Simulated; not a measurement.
**Choice of functional: FeS**

```
CELL_PARAMETERS angstrom
0.00000 2.47179 2.47179
2.47179 0.00000 2.47179
2.47179 2.47179 0.00000
ATOMIC_POSITIONS crystal
Fe 0.00000 0.00000 0.00000
S 0.25000 0.25000 0.25000
```

Atoms are numbered in the order listed.

Conventional cell: a = 4.944 Å, b = 4.944 Å, c = 4.944 Å, α = 90.00°, β = 90.00°, γ = 90.00°. Fe (atom 1) has 4 S at 2.14 Å as nearest neighbours. S (atom 2) is surrounded by 4 Fe at 2.14 Å.

The cell was built from the zincblende type and relaxed in the same program, and has space group F-43m; it needn't be a known or the stable phase.

Other magnetic orders may lie lower; this is the state that the run reached.

One fixed cell is solved with several functionals by PAW with the default files, scalar-relativistically. A positive pressure means that the functional wants a larger cell.

Where a moment collapses, the differences mix the magnetic state with the setting.

The PAW files were made with PBE; their cores are remade for each functional.

Sampling and basis: a Γ-centred 14×14×14 k mesh, Fermi–Dirac smearing of 0.08 eV, cutoff 420 eV, spin-polarised from start moments Fe1 3 μB.

Cutoffs: PBE 420 eV, LDA (moment collapsed) 420 eV, PBEsol (moment collapsed) 420 eV, r²SCAN 500 eV.

```tsv
setting	P (GPa)	spin moment on Fe1 (μB)	lowest spin-up level at Γ above −25 eV, from the valence-band top or, without a gap, the Fermi level (eV)
PBE	-0.04	0.34	-15.45
LDA (moment collapsed)	-10.29	0.00	-15.33
PBEsol (moment collapsed)	-6.41	0.00	-15.41
r²SCAN	1.92	0.98	-16.10
```

Run times: 4 timed runs behind this (inputs of 2 atoms) took 18 to 67 s of wall time each, on one thread of Intel Xeon Platinum 8259CL (Skylake/Cascade Lake) or Intel Xeon Platinum 8488C (Sapphire Rapids). Launch command: `dft run input.yaml --threads 1 --pin off --max-ram 3072MiB --backend cpu --events-out ev --progress --plain --runs-dir out`. The hosts were shared, so the times are rough. The program was a development build.
